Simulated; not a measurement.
All numbers below come from DFT PBE, scalar-relativistic, plane waves, PAW. Cutoff 420 eV, Γ-centred meshes of about 0.25 Å⁻¹ or finer for metals and 0.3 Å⁻¹ for insulators (2π included), Gaussian smearing. No spin polarisation.

These are static total energies at zero pressure.

Two forms of CdTe2Pb3 were relaxed alike.

A.

Space group P4mm (No. 99). a = 4.096 Å, b = 4.096 Å, c = 11.311 Å, α = 90.00°, β = 90.00°, γ = 90.00°
```
atom  site  symmetry       x       y       z
  Cd    1b       4mm  0.5000  0.5000  0.1729
  Te    1a       4mm  0.0000  0.0000  0.0009
  Te    1b       4mm  0.5000  0.5000  0.5135
  Pb    1a       4mm  0.0000  0.0000  0.6403
  Pb    1a       4mm  0.0000  0.0000  0.3027
  Pb    1b       4mm  0.5000  0.5000  0.8697
```

B.

Space group P-4m2 (No. 115). a = 4.608 Å, b = 4.608 Å, c = 9.229 Å, α = 90.00°, β = 90.00°, γ = 90.00°
```tsv
atom	site	symmetry	x	y	z
Cd	1b	-4m2	0.5000	0.5000	0.0000
Te	2g	2mm.	0.5000	0.0000	0.3227
Pb	1a	-4m2	0.0000	0.0000	0.0000
Pb	2g	2mm.	0.5000	0.0000	0.6750
```

Problem. Which would you expect to be lower, and how large is the difference?

Solution. B is lower, by 64 meV/atom. A has space group P4mm (No. 99), 31.6 Å³/atom and no gap on its mesh; B has space group P-4m2 (No. 115), 32.7 Å³/atom and no gap. Counting Te atoms around Cd and Pb (those within 1.25 times the shortest such distance or 1.15 times the sum of covalent radii; a plus sign parts nearer from farther groups; the shortest distance is added where it is long for a bond; a slash parts the counts of unlike sites), A has Cd 4+1 from 3.5 Å, Pb 4/1+4 from 3.4 Å/4+1 and B has Cd 4 from 3.8 Å, Pb 4 from 3.8 Å/5. In A, Cd is surrounded by 5 Pb at 3.25–3.43 Å, 4 Te at 3.49 Å, 1 Te at 3.85 Å and 4 Cd at 4.10 Å; around Te on its first site lie 5 Pb at 3.25–3.41 Å, 4 Cd at 3.49 Å, 1 Pb at 4.08 Å and 4 Te at 4.10 Å; around Pb on its first site lie 4 Te at 3.23 Å, 9 Pb at 3.82–4.10 Å and 1 Te at 4.08 Å; 3 more sites not described. In B, Cd is surrounded by 4 Pb at 3.26 Å, 4 Te at 3.77 Å and 4 Pb at 3.78 Å; Te has 5 Pb at 3.25–3.26 Å, 2 Cd at 3.77 Å and 2 Pb at 3.77 Å; Pb on a site of symmetry -4m2 has 4 Cd at 3.26 Å, 4 Te at 3.77 Å and 4 Pb at 3.78 Å; 1 more site not described. Both come from trial cells of a structure search, whose lowest cell (C2/m, 33.7 Å³/atom) lies 22 meV/atom below the lower of the two.

No dispersion correction is applied, so the spacing and binding between layers, chains or molecules are poorly described (P4mm), and this can change margins and order among such cells. Spin–orbit coupling, which can matter for Pb and Te, is left out. With atoms moved at random, B (by 22 meV/atom) fell into a lower structure. A had no clear such test and can be a saddle point. Some structure types and database cells were kept out of the candidates from the start, so a known form may be missing.

Wall time of the runs, where recorded: PBE cell relaxation (3 runs, 6 atoms), 4.5 to 13 min each on 1 to 4 threads; PBE phonon run, 23 min on 3 threads. They ran on Arm Neoverse V1. Launch command of the longest: `dft run input.yaml --threads 3 --pin off --max-ram 7680MiB --backend cpu --events-out ev --progress --plain --runs-dir out`. This isn't a like-for-like benchmark. The hosts were shared with other jobs. The program was a development build.
